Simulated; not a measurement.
## Structures of Ca3Zr: which is lowest?

Plane-wave DFT with scalar-relativistic PAW potentials, cutoff 420 eV, Γ-centred meshes chosen by cell and gap, Gaussian smearing with energies taken to zero width. Every cell was relaxed (cell and atoms) in a run of its own, within the symmetry of its start. Functional: PBE.

Relaxed structures (starts from databases or built by putting these elements on another compound's sites):
A. Fm-3m, 4 atoms in the computed cell, a = 8.157 Å; sites (symmetry × multiplicity) Ca -43m × 8 + m-3m × 4, Zr m-3m × 4; start: built
B. Pm-3m, 4 atoms in the computed cell, a = 5.162 Å; sites (symmetry × multiplicity) Ca 4/mm.m × 3, Zr m-3m × 1; start: built

Q: Rank them by energy. Could pressure change the order?

A:
| structure | group | E − E(lowest) (meV/atom) | V (Å³/atom) | gap on mesh (eV) |
| --- | --- | --- | --- | --- |
| A | Fm-3m | 0.0 | 33.93 | 0.00 |
| B | Pm-3m | 42 | 34.39 | 0.00 |

A is lowest, 42 meV/atom under B. The lowest is also the densest of these, so pressure wouldn't bring one of the others in at first order. Other structures may lie lower than all of these, and vibrations aren't counted.

Time and hardware: of two timed runs behind this (PBE cell relaxation; inputs of 4 atoms), the shorter took 12 s of wall time and the longer 20 s, on one thread of Intel Xeon 6975P-C (Granite Rapids). The hosts were shared, so the times are rough. The program was a development build.
